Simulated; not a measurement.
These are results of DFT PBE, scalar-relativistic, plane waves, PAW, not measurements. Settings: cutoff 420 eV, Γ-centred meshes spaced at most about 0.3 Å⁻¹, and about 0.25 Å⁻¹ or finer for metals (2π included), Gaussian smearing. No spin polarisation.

All energies are static (0 K, no zero-point motion).

Two forms of Ge3P5 were relaxed alike.

A.

```cif
data_structure
_symmetry_space_group_name_H-M 'R3m:H'
_symmetry_Int_Tables_number 160
_cell_length_a 7.1396
_cell_length_b 7.1396
_cell_length_c 12.1188
_cell_angle_alpha 90.000
_cell_angle_beta 90.000
_cell_angle_gamma 120.000
_cell_volume 534.99
loop_
_atom_site_label
_atom_site_type_symbol
_atom_site_symmetry_multiplicity
_atom_site_Wyckoff_symbol
_atom_site_fract_x
_atom_site_fract_y
_atom_site_fract_z
_atom_site_occupancy
Ge1 Ge 9 b 0.67103 0.83551 0.32530 1
P1 P 3 a 0.33333 0.66667 0.68672 1
P2 P 9 b 0.16425 0.83575 0.09881 1
P3 P 3 a 0.33333 0.66667 0.41429 1
```

B.

```cif
data_structure
_symmetry_space_group_name_H-M 'Pm-3m'
_symmetry_Int_Tables_number 221
_cell_length_a 5.1223
_cell_length_b 5.1223
_cell_length_c 5.1223
_cell_angle_alpha 90.000
_cell_angle_beta 90.000
_cell_angle_gamma 90.000
_cell_volume 134.40
loop_
_atom_site_label
_atom_site_type_symbol
_atom_site_symmetry_multiplicity
_atom_site_Wyckoff_symbol
_atom_site_fract_x
_atom_site_fract_y
_atom_site_fract_z
_atom_site_occupancy
Ge1 Ge 3 c 0.00000 0.50000 0.50000 1
P1 P 1 b 0.50000 0.50000 0.50000 1
P2 P 3 d 0.50000 0.00000 0.00000 1
P3 P 1 a 0.00000 0.00000 0.00000 1
```

Question: Which is lower in energy, and by how much?

Answer: B is lower, by 27 meV/atom. A has space group R3m (No. 160), 22.3 Å³/atom and no gap on its mesh; B has space group Pm-3m (No. 221), 16.8 Å³/atom and no gap. Counting P atoms around Ge (those within 1.25 times the shortest such distance or 1.15 times the sum of covalent radii, 1.27 where that leaves under three; a plus sign parts nearer from farther groups), A has Ge 3+1 and B has Ge 6. A holds P–P units of three or more atoms (shortest 2.24 Å); in B the shortest P–P distance is 2.56 Å, near bonding range too. The denser one is the lower, and pressure would at first widen the difference. Even the lower one lies +0.10 eV/atom against the reference forms of the elements (uncorrected), so neither is stable at this level. Both come from invented guesses. The lowest form computed is the arrangement of B in a distorted form (R3m), 54 meV/atom below it.

For metals, differences of a few meV/atom aren't resolved. In R3m, Pm-3m an odd number of electrons in the primitive cell allows no gap without spin; a larger cell or a magnetic state could open one. Cells relaxed within their symmetry can be saddle points. Some structure types and database cells were kept out of the candidates from the start, so a known form may be missing.
